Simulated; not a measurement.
# CrN (Pm-3m): relaxation of cell and atoms with r2SCAN

Aim: the relaxation of cell and atoms of CrN with r2SCAN.

Program: an electronic-structure code. These are calculated values, not measurements. Logs are shortened: lines on timing, memory, paths and dates and some standing lists are left out, and cuts for length are marked.

## (1) The crystal as given

The structure is cubic, space group Pm-3m (No. 221). The conventional cell has a = 2.509 Å, b = 2.509 Å, c = 2.509 Å, α = 90.00°, β = 90.00°, γ = 90.00°. Around Cr (site symmetry m-3m) lie 8 N at 2.17 Å. Around N (site symmetry m-3m) lie 8 Cr at 2.17 Å.

The cell was built by a generator and needn't be a form met in nature.

## (2) Relaxation of cell and atoms, r2SCAN, collinear spin, ferromagnetic start

Contents of input.yaml:

```yaml
crystal:
  lattice:
    - [2.50869, 0.0, 0.0]
    - [0.0, 2.50869, 0.0]
    - [0.0, 0.0, 2.50869]
  atoms:
    - { symbol: Cr, position: [0.5, 0.5, 0.5], spin: 3.0 }
    - { symbol: "N", position: [0.0, 0.0, 0.0] }
hamiltonian:
  xc: r2scan
  pseudopotentials: { kind: paw }
magnetization:
  spin_polarized: true
kpoints:
  mp_grid: { grid: [11, 11, 11] }
scf:
  occupations: { method: fermi_dirac, width: 0.05 }
output:
  forces: true
  stress: true
  eigenvalues: true
relax:
  f_tol: 0.01
  max_steps: 40
  cell: { stress_tol: 0.05 }
```

Potentials or basis: built-in PAW.

The run is started by

```console
> dft run input.yaml --threads 2 --pin off --max-ram 5632MiB --backend cpu --events-out ev --progress --plain --runs-dir out
```

Log:

```text
Warning: RAYON_NUM_THREADS=2 ignored (pool sized by the plan → 2); use --threads N
Engine: dft, aarch64-unknown-linux-gnu
Pseudopotentials: kind: paw
Pseudopotential: Cr, paw, valence charge 14, recommended cutoff 500 eV (meta_gga), Cr.paw
Pseudopotential: N, paw, valence charge 5, recommended cutoff 500 eV (meta_gga), N.paw
Functional definition: r2SCAN
  parameter k0 = 0.174
  parameter k1 = 0.065
  parameter a1 = 4.9479
  exchange = r2scan_x(k0 = k0, k1 = k1, a1 = a1)
  correlation = r2scan_c
Crystal: 2 atoms, lattice volume = 15.789 Å³
Basis set: ecut = 500 eV, 389 PW (Γ), exchange–correlation on 80×80×80 points (64 copies of the dense FFT grid, shifted against one another)
Bands: 15, of which v1, the nominal top of the filled ones, is band 10 counted from 1 (9 counted from 0)
Symmetry: 48 space group operations
Space group: Pm-3m (ITA 221), of the structure as read, at distance tolerance 2.5e-5 Å
Magnetic group: BNS 221.92 (UNI 1594), of the structure as read, at distance tolerance 2.5e-5 Å
k-points: 56 of 1331
Non-local potential: Cr, projectors of the file, l = 0: 3, l = 1: 2, l = 2: 3, l = 3: 1
Non-local potential: N, projectors of the file, l = 0: 2, l = 1: 2, l = 2: 1
PAW form: soft (Blöchl's): semilocal exchange-correlation on the pseudo side does not see the compensation charge
PAW frozen core: Cr, regenerated for the run's functional (the file was generated under x = pbe(κ = 0.804, μ = 0.2195149727645171), c = pbe(β = 0.06672455060314922))
PAW frozen core: N, regenerated for the run's functional (the file was generated under x = pbe(κ = 0.804, μ = 0.2195149727645171), c = pbe(β = 0.06672455060314922))
PAW one-centre angular grid: Cr, 590 points (default); XC on 160 Gauss nodes
PAW one-centre angular grid: N, 302 points (default); XC on 160 Gauss nodes
Initial density: superposition of atomic densities (chi_scale 0.1, normalization cell, long waves kept (reshape's long-wave potential 0.00 eV rms))
Starting moments: Σ|m| = 3 μB on 1 of 2 sites
Initial wavefunctions: pseudopotential atomic-orbital guess
Functional: x = r2scan, c = r2scan; τ floored in thin density (d = 2e-4 eV/Å³)
SCF iter   1: F=—  HF=-3767.489983 eV  |F-HF|=—  |Δ(HF+E_count)|=         —  Δρ=9.07e-2 (↑9.07e-2 ↓7.08e-2)  dr2=3.56e0  dr2_τ=9.23e-2  dr2_m=2.56e-1  M=2.020 μB ∫|m|=2.416 μB  β_m=0.92  ethr=3.10e-3  ⟨swp⟩=4.0  Hψ=7084  notcnv=0
Mixer restart at iter 1: flushing history
preconditioner: auto → none  [metal: Δε(μ)=0.003 eV  Ē_g=13.458 eV  σ=0.050 eV  W_gap=0.01  n_scr=6 (ndim 8)  ℏωp=31.0 eV  f_vac=0.000  D(μ)=1.84/eV (n_scr^D=26)  sad-step TF]
SCF iter   2: F=—  HF=-3767.064829 eV  |F-HF|=—  |Δ(HF+E_count)|=   4.25e-1  Δρ=3.83e-2 (↑3.83e-2 ↓3.73e-2)  dr2=9.47e-1  dr2_τ=6.59e-3  dr2_m=2.39e-2  M=1.788 μB ∫|m|=2.367 μB  β_m=1.00  ethr=3.10e-3  ⟨swp⟩=2.6  Hψ=3705  notcnv=0  defer=104  κ⁻¹=1.0e0(r=1)
SCF iter   3: F=—  HF=-3766.909586 eV  |F-HF|=—  |Δ(HF+E_count)|=   1.55e-1  Δρ=1.74e-2 (↑1.74e-2 ↓1.69e-2)  dr2=6.61e-2  dr2_τ=3.59e-3  dr2_m=6.13e-4  M=1.581 μB ∫|m|=2.331 μB  β_m=1.00  ethr=3.10e-3  ⟨swp⟩=2.4  Hψ=3182  notcnv=0  defer=104  κ⁻¹=5.1e-2(r=2)
SCF iter   4: F=—  HF=-3767.381169 eV  |F-HF|=—  |Δ(HF+E_count)|=         —  Δρ=6.30e-2 (↑6.30e-2 ↓5.35e-2)  dr2=6.56e-2  dr2_τ=1.66e-2  dr2_m=4.60e-1  M=1.012 μB ∫|m|=1.603 μB  β_m=1.00  ethr=3.48e-4  ⟨swp⟩=2.6  Hψ=3066  notcnv=0  defer=103
Mixer restart at iter 4: flushing history
SCF iter   5: F=—  HF=-3767.206732 eV  |F-HF|=—  |Δ(HF+E_count)|=   1.74e-1  Δρ=2.36e-2 (↑2.36e-2 ↓7.61e-3)  dr2=1.22e-1  dr2_τ=1.32e-3  dr2_m=1.09e-2  M=1.095 μB ∫|m|=1.699 μB  β_m=1.00  ethr=2.63e-4  ⟨swp⟩=2.6  Hψ=3478  notcnv=0  defer=100
SCF iter   6: F=—  HF=-3767.178654 eV  |F-HF|=—  |Δ(HF+E_count)|=   2.81e-2  Δρ=4.68e-3 (↑2.82e-3 ↓4.68e-3)  dr2=4.32e-3  dr2_τ=3.49e-4  dr2_m=6.57e-4  M=1.095 μB ∫|m|=1.678 μB  β_m=1.00  ethr=2.63e-4  ⟨swp⟩=2.9  Hψ=3720  notcnv=0  defer=75  κ⁻¹=1.0e0(r=1)
SCF iter   7: F=—  HF=-3767.179849 eV  |F-HF|=—  |Δ(HF+E_count)|=   1.19e-3  Δρ=1.95e-3 (↑1.87e-3 ↓1.95e-3)  dr2=9.59e-4  dr2_τ=2.36e-5  dr2_m=1.82e-4  M=1.090 μB ∫|m|=1.660 μB  β_m=1.00  ethr=2.27e-5  ⟨swp⟩=2.5  Hψ=2915  notcnv=0  defer=75  κ⁻¹=1.3e-2(r=2)
SCF iter   8: F=—  HF=-3767.180256 eV  |F-HF|=—  |Δ(HF+E_count)|=   4.07e-4  Δρ=4.90e-4 (↑4.90e-4 ↓4.70e-4)  dr2=6.99e-5  dr2_τ=2.18e-6  dr2_m=1.01e-5  M=1.085 μB ∫|m|=1.643 μB  β_m=1.00  ethr=5.04e-6  ⟨swp⟩=2.7  Hψ=2583  notcnv=0  defer=76  κ⁻¹=1.3e-3(r=3)
SCF iter   9: F=—  HF=-3767.180323 eV  |F-HF|=—  |Δ(HF+E_count)|=   6.74e-5  Δρ=2.20e-4 (↑1.86e-4 ↓2.20e-4)  dr2=1.87e-5  dr2_τ=3.60e-7  dr2_m=3.99e-7  M=1.084 μB ∫|m|=1.637 μB  β_m=1.00  ethr=3.68e-7  ⟨swp⟩=1.8  Hψ=2231  notcnv=0  defer=76  κ⁻¹=3.2e-5(r=4)
[... 54 lines left out ...]
SCF iter   7: F=—  HF=-3767.181766 eV  |F-HF|=—  |Δ(HF+E_count)|=   1.37e-8  Δρ=7.63e-7 (↑6.79e-7 ↓7.63e-7)  dr2=9.95e-11  dr2_τ=1.26e-11  dr2_m=6.03e-12  M=1.072 μB ∫|m|=1.610 μB  β_m=1.00  ethr=4.31e-12  ⟨swp⟩=2.1  Hψ=2733  notcnv=0  κ⁻¹=3.5e-5(r=6)
SCF iter   8: F=—  HF=-3767.181766 eV  |F-HF|=—  |Δ(HF+E_count)|=   4.40e-9  Δρ=1.50e-7 (↑8.94e-8 ↓1.50e-7)  dr2=6.89e-12  dr2_τ=1.26e-13  dr2_m=3.53e-13  M=1.072 μB ∫|m|=1.610 μB  β_m=1.00  ethr=1.00e-12  ⟨swp⟩=2.3  Hψ=2821  notcnv=0  κ⁻¹=8.5e-6(r=7)
SCF iter   9: F=—  HF=-3767.181766 eV  |F-HF|=—  |Δ(HF+E_count)|=  5.91e-11  Δρ=7.22e-8 (↑7.22e-8 ↓4.62e-8)  dr2=2.27e-13  dr2_τ=3.09e-14  dr2_m=3.29e-13  M=1.072 μB ∫|m|=1.610 μB  β_m=1.00  ethr=1.00e-12  ⟨swp⟩=1.6  Hψ=1795  notcnv=0  κ⁻¹=1.6e-6(r=8)
SCF iter  10: F=—  HF=-3767.181766 eV  |F-HF|=—  |Δ(HF+E_count)|=  2.73e-12  Δρ=6.35e-8 (↑6.35e-8 ↓3.28e-8)  dr2=2.55e-13  dr2_τ=2.33e-14  dr2_m=2.05e-13  M=1.072 μB ∫|m|=1.610 μB  β_m=1.00  ethr=1.00e-12  ⟨swp⟩=1.0  Hψ=1680  notcnv=0  κ⁻¹=3.3e-7(r=8)
SCF iter  11: F=—  HF=-3767.181766 eV  |F-HF|=—  |Δ(HF+E_count)|=  5.46e-12  Δρ=5.09e-8 (↑5.09e-8 ↓2.90e-8)  dr2=1.19e-13  dr2_τ=1.42e-14  dr2_m=1.60e-13  M=1.072 μB ∫|m|=1.610 μB  β_m=1.00  ethr=1.00e-12  ⟨swp⟩=1.0  Hψ=1680  notcnv=0  κ⁻¹=1.6e-6(r=8)
SCF iter  12: F=-3767.181766 eV  HF=-3767.181766 eV  |F-HF|=0.00e0  |Δ(HF+E_count)|=  2.27e-12  Δρ=1.02e-7 (↑1.02e-7 ↓4.82e-8)  dr2=5.10e-13  dr2_τ=4.33e-14  dr2_m=8.00e-13  M=1.072 μB ∫|m|=1.610 μB  ethr=1.00e-12  ⟨swp⟩=3.3  Hψ=5853  notcnv=0
SCF 4 converged in 12 iterations: F = -3767.181766 eV  dr2 = 5.10e-13
relax step   4: F+E_penalty+E_count = -3767.18176639 eV  Δ(F+E_penalty+E_count) = +1.413e-4 eV  max|allowed force component| = 7.691e-30 eV/Å  Δτ_max = 0.0000 Å  P = +0.032 GPa  Ω = 15.637 Å³  stress off target by 3.19e-2 GPa  SCF on the basis re-selected at this cell (its energy is not comparable with the rows above)  (12 SCF iters)
basis re-selected at this cell: Δ(F+E_penalty+E_count) = +1.413e-4 eV, ΔP = +0.001 GPa vs the last step (what re-selecting the basis moved, of the pressure what is left beyond the Pulay correction that the steps carried, after the strain that the cell walked since its last selection, with what the two solves' SCF thresholds leave and, on support functions, any second-order correction that the steps lacked; it is no measure of the basis error at this ecutwfc). This SCF's stress stands 3.19e-2 GPa from its target on what of the cell is left free (relax.cell.stress_tol is 5.00e-2 GPa) and its largest allowed force component is 7.69e-30 eV/Å (relax.f_tol is 1.00e-2 eV/Å): within both
SCF converged after 12 iterations
Stability not checked: this state was not tested for a lower state beside it, because the mixer in use, unlike msr1, does not test its closes by its own steps (another_mixer; see scf.mixing.algorithm and scf.lower_state_search)
Magnetization: 1.0717 μB (10.0359 up, 8.9641 down)
Absolute magnetization: 1.6096 μB (∫|ρ↑−ρ↓|, with the PAW one-centre terms)
Spin contamination: 0.0763 ħ² per cell (⟨S²⟩ above its minimum at these occupations)
Per-site moments (μB) at R_I (Å): [(1.189300320109329, 0.893318751304796), (-0.26147609233184826, 0.893318751304796)]
Free energy (F): -3767.181766 eV
Harris-Foulkes:  -3767.181766 eV  (|F-HF|=0.00e0)
Internal energy: -3767.173097 eV  (E = F + TS)
E sigma→0 (E₀):  -3767.177432 eV
Entropy (-TS):   -0.008669 eV (-4.335 meV/atom)
Fermi energy:    19.749747 eV
--- Per-component energies (eV) ---
  E_band       = -114.846161
  E_kinetic    = 476.917244
  E_local      = -1240.300799  (includes V_loc(G=0)·N_el)
  E_nonlocal   = 125.962207
  E_hartree    = 529.217598
  E_xc         = -198.007560
  E_vxc        = -285.502179  (∫ρ·V_xc dr)
  E_paw        = -1332.037226  (= ΣΔE_a)
  E_vpaw       = -267.627889  (= ΣTr[D̂ρ^β])
  E_aug_tail   = 0.000274  (compensation charges beyond the density's cutoff)
  E_vtau       = 17.269760  (kinetic-family band-sum trace: ∫τ·v_τ [+ j·A + Jᵃ·Aᵃ] dr)
  E_ewald      = -2128.622943
  E_core_change = -0.301892  (= ΣΔE_core)
  E_smearing   = -0.008669  (= −TS)
  E_closure    = -0.000000  (closes the sum)
  Σ components = -3767.181766   (vs F -3767.181766, Δ=0.00e0)
--- Forces (eV/Å), atoms counted from 1 ---
  atom   1  Cr     0.00000000     0.00000000    -0.00000000
  atom   2  N     -0.00000000     0.00000000     0.00000000
  max |Σ_I F_I| component: 1.41e-29 eV/Å
--- Stress (GPa, compression-positive) ---
        0.031903      -0.000000      -0.000000
       -0.000000       0.031903      -0.000000
       -0.000000      -0.000000       0.031903
  P = ⅓ Tr σ = 0.0319 GPa (0.319 kbar)
--- Band table (eV; the first three rows and the last of 112) ---
  k-point 0 ↑: bands = ["-56.2391", "-26.0650", "-26.0650", "-26.0650", "0.5603", "15.6112", "15.6112", "18.6118", "18.6118", "18.6118", "19.9153", "19.9153", "19.9153", "27.7283", "37.4634"]
  k-point 1 ↑: bands = ["-56.2327", "-26.1155", "-26.0604", "-26.0604", "0.7205", "15.3497", "15.6685", "18.0921", "18.0921", "18.5032", "19.9307", "20.4745", "20.4745", "28.1435", "37.2857"]
  k-point 2 ↑: bands = ["-56.2157", "-26.2497", "-26.0479", "-26.0479", "1.1796", "14.3435", "15.8261", "17.2985", "17.2985", "18.7221", "19.9722", "21.3868", "21.3868", "29.0408", "36.7904"]
  k-point 55 ↓: bands = ["-54.1565", "-24.6717", "-24.6689", "-24.6689", "5.6990", "11.6955", "11.6955", "11.9974", "22.4238", "22.4238", "24.2783", "24.7760", "24.7760", "29.5732", "29.6887"]
--- Relaxed structure (3 steps of the walk, 3 accepted, 1 SCFs on fresh bases) ---
  F+E_penalty+E_count = -3767.18176639 eV   max|allowed force component| = 7.691e-30 eV/Å   (the final SCF, on the basis selected at the relaxed cell)
  cell:  # Å, volume = 15.6371 Å³
    - [2.5006439832143723, -1.1716073828355684e-33, -2.407412430484045e-35]
    - [-1.1716073828355684e-33, 2.5006439832143723, 4.012354050806741e-36]
    - [-2.407412430484045e-35, 1.2037062152420224e-35, 2.5006439832143723]
  atoms:
    - { symbol: Cr, position: [0.5, 0.5, 0.5] }
    - { symbol: N, position: [9.45509245084016e-47, 4.998069274709536e-37, -1.9992277098838144e-37] }
```

It took 13 s on 2 threads of Arm Neoverse V2, shared host; peak memory 0.34 GiB.

Results:

```
Free energy                            : -3767.1818 eV
Relaxed volume                         : 7.82 Å³/atom
Relaxed cell                           : a = 2.501 Å, b = 2.501 Å, c = 2.501 Å, α = 90.00°, β = 90.00°, γ = 90.00°
Space group after relaxing (to 0.05 Å) : Pm-3m (No. 221)
Energy gained by relaxing              : 0.7 meV/atom
Ionic steps                            : 4
Pressure after relaxing                : 0.0 GPa
Band gap on the k mesh                 : none (metal or under the smearing width)
Net moment                             : 1.07 μB per cell
Absolute moment                        : 1.61 μB per cell
Site moments                           : Cr +1.19; N -0.26 μB
```

Step by step:
| step | energy change (eV) | largest force (eV/Å) | volume (Å³) |
| --- | --- | --- | --- |
| 1 | 0.0000 | 0.0000 | 15.79 |
| 2 | -0.0012 | 0.0000 | 15.71 |
| 3 | -0.0015 | 0.0000 | 15.64 |
| 4 | -0.0014 | 0.0000 | 15.64 |

Final structure:
```
Cr N
1.0
     2.50064    0.00000    0.00000
     0.00000    2.50064    0.00000
     0.00000    0.00000    2.50064
Cr N
1 1
Direct
  0.50000 0.50000 0.50000
  0.00000 0.00000 0.00000
```

Levels at points of the mesh, in eV from the Fermi level:
Spin up:
```csv
k point,band 8,band 9,band 10,band 11,band 12,band 13
"(0.00, 0.00, 0.00)",-1.14,-1.14,-1.14,0.17,0.17,0.17
```
Spin down:
```csv
k point,band 7,band 8,band 9,band 10,band 11,band 12
"(0.00, 0.00, 0.00)",-3.24,-1.67,-1.67,-1.67,2.35,2.35
```

Caveat: the magnetic or orbital state may not be the lowest; the plane-wave basis is chosen anew once the cell has moved, so the energies of steps on either side of that aren't comparable; a cell with one magnetic atom can't hold antiferromagnetic order, which such compounds often take; the PAW data sets come from PBE, with cores solved anew for the run's functional, which leaves a small shift of forces and pressure. With open d or f shells a metallic result of r2SCAN can be an artefact of self-interaction; +U or a hybrid may open a gap.
